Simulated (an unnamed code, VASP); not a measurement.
# Cross-check of CsH (zincblende type (invented)) between VASP and the unnamed code

Aim: how closely do two programs agree when they are given the same cell, functional and k mesh? The cell is generated by rule, not measured, and may not be a known phase. The cell is taken from a series of runs on this material, whose earlier steps may have relaxed, scaled, displaced or heated it; both programs get it as it stands.

Method: plane waves, with VASP 6.6.1 beside it; PBE, in the unnamed code.

## (1) The starting structure

It takes space group F-43m (No. 216, cubic). The conventional cell has a = 6.991 Å, b = 6.991 Å, c = 6.991 Å, α = 90.00°, β = 90.00°, γ = 90.00°. Nearest to Cs lie 4 H at 3.03 Å. H has 4 Cs at 3.03 Å nearest. Farther neighbours are not listed.

Coordinates:

```
Cs H
1.0
     0.00000    3.49526    3.49526
     3.49526    0.00000    3.49526
     3.49526    3.49526    0.00000
Cs H
1 1
Direct
  0.00000 0.00000 0.00000
  0.75000 0.75000 0.75000
```

## (2) VASP: relaxation of cell and atoms, PBE

The relaxed volume is the usual yardstick between codes: in a stiff, nearly cubic crystal its relative difference is about their pressure difference at one cell divided by the bulk modulus.

Lines of VASP's logs that name or quote its potential files are left out.

Input file INCAR:

```
SYSTEM = CsH
PREC = Accurate
ENCUT = 600
EDIFF = 1E-7
ISMEAR = 0
SIGMA = 0.02
LREAL = .FALSE.
LASPH = .TRUE.
NELM = 60
ALGO = Normal
ISIF = 3
LWAVE = .FALSE.
LCHARG = .FALSE.
GGA = PE
IBRION = 2
NSW = 100
EDIFFG = -0.005
```

Input file POSCAR:

```
CsH
1.0
    0.0000000000      3.4952577707      3.4952577707
    3.4952577707      0.0000000000      3.4952577707
    3.4952577707      3.4952577707      0.0000000000
Cs H
1 1
Direct
    0.0000000000      0.0000000000      0.0000000000
    0.7500000000      0.7500000000      0.7500000000
```

Input file KPOINTS:

```
Automatic mesh
0
G
  6 6 6
  0 0 0
```

The projector-augmented-wave data sets are Cs_sv and H (PBE family, release 64).

Launch:

```bash
$ mpirun -np 1 vasp_std > vasp.out
```

Numbers of over 12 decimals in the logs are rounded to 6 here.

What it wrote:

```text
[banner, memory and clock lines left out]
POSCAR found type information on POSCAR CsH
 POSCAR found :  2 types and       2 ions
 LDA part: xc-table for (Slater+PW92), standard interpolation
 POSCAR, INCAR and KPOINTS ok, starting setup
 FFT: planning ... GRIDC
 FFT: planning ... GRID_SOFT
 FFT: planning ... GRID
 WAVECAR not read
 entering main loop
N       E                     dE             d eps       ncg     rms          rms(c)
DAV:   1     0.548707414945E+02    0.54871E+02   -0.40811E+03   288   0.970E+02
DAV:   2    -0.114865193006E+01   -0.56019E+02   -0.54460E+02   404   0.131E+02
DAV:   3    -0.539952008087E+01   -0.42509E+01   -0.42493E+01   308   0.460E+01
DAV:   4    -0.544440361952E+01   -0.44884E-01   -0.44882E-01   472   0.548E+00
DAV:   5    -0.544446796818E+01   -0.64349E-04   -0.64348E-04   385   0.166E-01    0.406E+00
DAV:   6    -0.458416397088E+01    0.86030E+00   -0.10821E+00   298   0.393E+00    0.171E+00
DAV:   7    -0.440628931794E+01    0.17787E+00   -0.13014E+00   301   0.369E+00    0.828E-01
DAV:   8    -0.445521134695E+01   -0.48922E-01   -0.17642E-01   294   0.174E+00    0.525E-01
DAV:   9    -0.444441510580E+01    0.10796E-01   -0.92610E-02   309   0.113E+00    0.110E-01
DAV:  10    -0.444502596221E+01   -0.61086E-03   -0.43767E-03   326   0.338E-01    0.146E-01
DAV:  11    -0.444443531028E+01    0.59065E-03   -0.16689E-03   298   0.166E-01    0.543E-02
DAV:  12    -0.444435071662E+01    0.84594E-04   -0.60308E-04   311   0.848E-02    0.463E-03
DAV:  13    -0.444435313190E+01   -0.24153E-05   -0.81323E-06   417   0.163E-02    0.244E-03
DAV:  14    -0.444435459249E+01   -0.14606E-05   -0.15136E-06   302   0.959E-03    0.139E-03
DAV:  15    -0.444435457053E+01    0.21961E-07   -0.36951E-07   353   0.256E-03
   1 F= -.44443546E+01 E0= -.44443546E+01  d E =-.444435E+01
       N       E                     dE             d eps       ncg     rms          rms(c)
DAV:   1    -0.444450927632E+01   -0.15468E-03   -0.27767E-03   291   0.330E-01    0.468E-02
DAV:   2    -0.444441393599E+01    0.95340E-04   -0.12685E-04   294   0.689E-02    0.218E-02
DAV:   3    -0.444438364623E+01    0.30290E-04   -0.10798E-04   310   0.610E-02    0.461E-03
DAV:   4    -0.444438276750E+01    0.87873E-06   -0.55693E-07   297   0.685E-03    0.242E-03
DAV:   5    -0.444438222611E+01    0.54139E-06   -0.18100E-07   314   0.303E-03    0.499E-04
DAV:   6    -0.444438232920E+01   -0.10309E-06   -0.76998E-09   151   0.506E-04    0.294E-04
DAV:   7    -0.444438236141E+01   -0.32207E-07   -0.67782E-09   192   0.620E-04
   2 F= -.44443824E+01 E0= -.44443824E+01  d E =-.277909E-04
       N       E                     dE             d eps       ncg     rms          rms(c)
DAV:   1    -0.444535667898E+01   -0.97435E-03   -0.20581E-02   290   0.898E-01    0.127E-01
DAV:   2    -0.444464377710E+01    0.71290E-03   -0.93960E-04   306   0.188E-01    0.594E-02
DAV:   3    -0.444441944129E+01    0.22434E-03   -0.80048E-04   310   0.166E-01    0.125E-02
DAV:   4    -0.444441707023E+01    0.23711E-05   -0.41106E-06   297   0.186E-02    0.658E-03
DAV:   5    -0.444441580571E+01    0.12645E-05   -0.13460E-06   315   0.829E-03    0.136E-03
DAV:   6    -0.444441609336E+01   -0.28765E-06   -0.61303E-08   296   0.138E-03    0.779E-04
DAV:   7    -0.444441619448E+01   -0.10112E-06   -0.42794E-08   287   0.154E-03    0.240E-04
DAV:   8    -0.444441623135E+01   -0.36867E-07   -0.11789E-08   283   0.758E-04
   3 F= -.44444162E+01 E0= -.44444162E+01  d E =-.616608E-04
[... lines that VASP prints between these steps are left out, but for these:]
 reached required accuracy - stopping structural energy minimisation
```

From OUTCAR (step 2):

```text
 ion  position               nearest neighbor table
   1  0.000  0.000  0.000-
   2  0.750  0.750  0.750-

----------------------------------------------------------------------------------------

  volume of cell :      85.4019

  direct lattice vectors                    reciprocal lattice vectors
     0.000000000  3.495257771  3.495257771    -0.143050966  0.143050966  0.143050966
     3.495257771  0.000000000  3.495257771     0.143050966 -0.143050966  0.143050966
     3.495257771  3.495257771  0.000000000     0.143050966  0.143050966 -0.143050966

 Following reciprocal coordinates:
            Coordinates               Weight
  0.000000  0.000000  0.000000      1.000000
  0.166667  0.000000  0.000000      8.000000
  0.333333  0.000000  0.000000      8.000000
  0.500000  0.000000  0.000000      4.000000
  0.166667  0.166667  0.000000      6.000000
  0.333333  0.166667  0.000000     24.000000
  0.500000  0.166667  0.000000     24.000000
 -0.333333  0.166667  0.000000     24.000000
 -0.166667  0.166667  0.000000     12.000000
  0.333333  0.333333  0.000000      6.000000
  0.500000  0.333333  0.000000     24.000000
 -0.333333  0.333333  0.000000     12.000000
  0.500000  0.500000  0.000000      3.000000
  0.500000  0.333333  0.166667     24.000000
 -0.333333  0.333333  0.166667     24.000000
 -0.333333  0.500000  0.166667     12.000000
   k-points           NKPTS =     16   k-points in BZ     NKDIM =     16   number of bands    NBANDS=      9
   number of dos      NEDOS =    301   number of ions     NIONS =      2
   total plane-waves  NPLWV =  64000
   dimension x,y,z NGX =    40 NGY =   40 NGZ =   40
   dimension x,y,z NGXF=    80 NGYF=   80 NGZF=   80
   ions per type =               1   1
   NGX,Y,Z   is equivalent  to a cutoff of  13.45, 13.45, 13.45 a.u.
   NGXF,Y,Z  is equivalent  to a cutoff of  26.91, 26.91, 26.91 a.u.
 SYSTEM =  CsH
   PREC   = accura    normal or accurate (medium, high low for compatibility)
   ISTART =      0    job   : 0-new  1-cont  2-samecut
[...]
-----------------------------------------------------------------------------------
      3.49704      0.00000      3.49704         0.000000     -0.000000      0.000000
      5.24556      5.24556      5.24556        -0.000000      0.000000     -0.000000
 -----------------------------------------------------------------------------------
    total drift:                               -0.000000     -0.000000     -0.000000

  FREE ENERGIE OF THE ION-ELECTRON SYSTEM (eV)
  ---------------------------------------------------
  free  energy   TOTEN  =        -4.4443823614 eV

  energy  without entropy=       -4.4443823614  energy(sigma->0) =       -4.44438236

--------------------------------------- Ionic step        3  -------------------------------------------

 number of electron      10.0000000 magnetization

 Free energy of the ion-electron system (eV)
  ---------------------------------------------------
  PAW double counting   =       470.21030134     -401.76889295
  entropy T*S    EENTRO =        -0.00000000
  ext. energy  EPLUGINS =         0.00000000
  ---------------------------------------------------
  free energy    TOTEN  =        -4.44441623 eV

  energy without entropy =       -4.44441623  energy(sigma->0) =       -4.44441623

 E-fermi :  -0.9019

 val. band max:       -1.0227264365   @ k =  -0.3333   0.5000   0.1667
 cond. band min:       1.8587837702   @ k =   0.5000   0.5000   0.0000
 fundamental gap:      2.8815102067
 Fermi energy:        -0.9019140162

 k-point     1 :       0.0000    0.0000    0.0000
  band No.  band energies     occupation
      1     -22.1457      2.00000
      2      -8.8215      2.00000
      3      -8.8215      2.00000
      4      -8.8215      2.00000
      5      -2.0643      2.00000
      6       3.1877      0.00000
      7       4.0596      0.00000
      8       4.0596      0.00000
      9       4.0596      0.00000

 k-point     2 :       0.1667    0.0000    0.0000
  band No.  band energies     occupation
      1     -22.1395      2.00000
      2      -8.9251      2.00000
      3      -8.8333      2.00000
      4      -8.8333      2.00000
      5      -1.8328      2.00000
      6       2.5394      0.00000
      7       4.2085      0.00000
      8       4.2085      0.00000
      9       5.0438      0.00000

 k-point     3 :       0.3333    0.0000    0.0000
  band No.  band energies     occupation
      1     -22.1270      2.00000
      2      -9.1182      2.00000
      3      -8.8567      2.00000
      4      -8.8567      2.00000
      5      -1.4425      2.00000
      6       2.3697      0.00000
      7       4.1375      0.00000
      8       4.1375      0.00000
      9       5.5073      0.00000

------------------------ aborting loop because EDIFF is reached ----------------------------------------

  FORCE on cell =-STRESS in cart. coord.  units (eV):
  Direction    XX          YY          ZZ          XY          YZ          ZX
  --------------------------------------------------------------------------------------
  augment   -14.07729   -14.07729   -14.07729    -0.00000    -0.00000    -0.00000
  -------------------------------------------------------------------------------------
  Total        0.0010475      0.0010475      0.0010475     -0.0000000      0.0000000      0.0000000
  in kB        0.0195393      0.0195393      0.0195393     -0.0000000      0.0000000      0.0000000
  external PRESSURE =       0.0195393 kB  Pullay stress =       0.0000000 kB

 VOLUME and BASIS-vectors are now :
 -----------------------------------------------------------------------------
  energy-cutoff  :      600.00
  volume of cell :       85.89
      direct lattice vectors                 reciprocal lattice vectors
     0.000000000  3.501897782  3.501897782    -0.142779724  0.142779724  0.142779724
     3.501897782  0.000000000  3.501897782     0.142779724 -0.142779724  0.142779724
     3.501897782  3.501897782 -0.000000000     0.142779724  0.142779724 -0.142779724

 POSITION                                       TOTAL-FORCE (eV/Angst)
 -----------------------------------------------------------------------------------
      0.00000      0.00000      0.00000         0.000000      0.000000      0.000000
      5.25285      5.25285      5.25285        -0.000000     -0.000000     -0.000000
 -----------------------------------------------------------------------------------
    total drift:                               -0.000000     -0.000000     -0.000000

  FREE ENERGIE OF THE ION-ELECTRON SYSTEM (eV)
  ---------------------------------------------------
  free  energy   TOTEN  =        -4.4444162313 eV

  energy  without entropy=       -4.4444162313  energy(sigma->0) =       -4.44441623

 reached required accuracy - stopping structural energy minimisation

[... 13 further parts left out ...]
```

CONTCAR:

```
CsH
   1.00000000000000
     0.0000000000000000    3.5018977821103259    3.5018977821103259
     3.5018977821103259    0.0000000000000000    3.5018977821103259
     3.5018977821103259    3.5018977821103259   -0.0000000000000000
  Cs              H
     1     1
Direct
     0.0000000000000000    0.0000000000000000    0.0000000000000000
     0.7500000000000000    0.7500000000000000    0.7500000000000000
```

(Continued in part 2 of 2.)

[Lines on the potential files, build, host, timing and source positions are cut from VASP's logs without a mark.]

[Logs are printed without paths, hosts, clocks, repeated set-up lines and the standing remarks that a program may print on its own settings, such as how far it seeks lower states.]

[Hosts, paths, dates, database ids (printed as entryN), source tags and the programs' standing remarks are cut or masked in the printed files.]

[VASP runs that did not converge can be left out without a line of their own.]
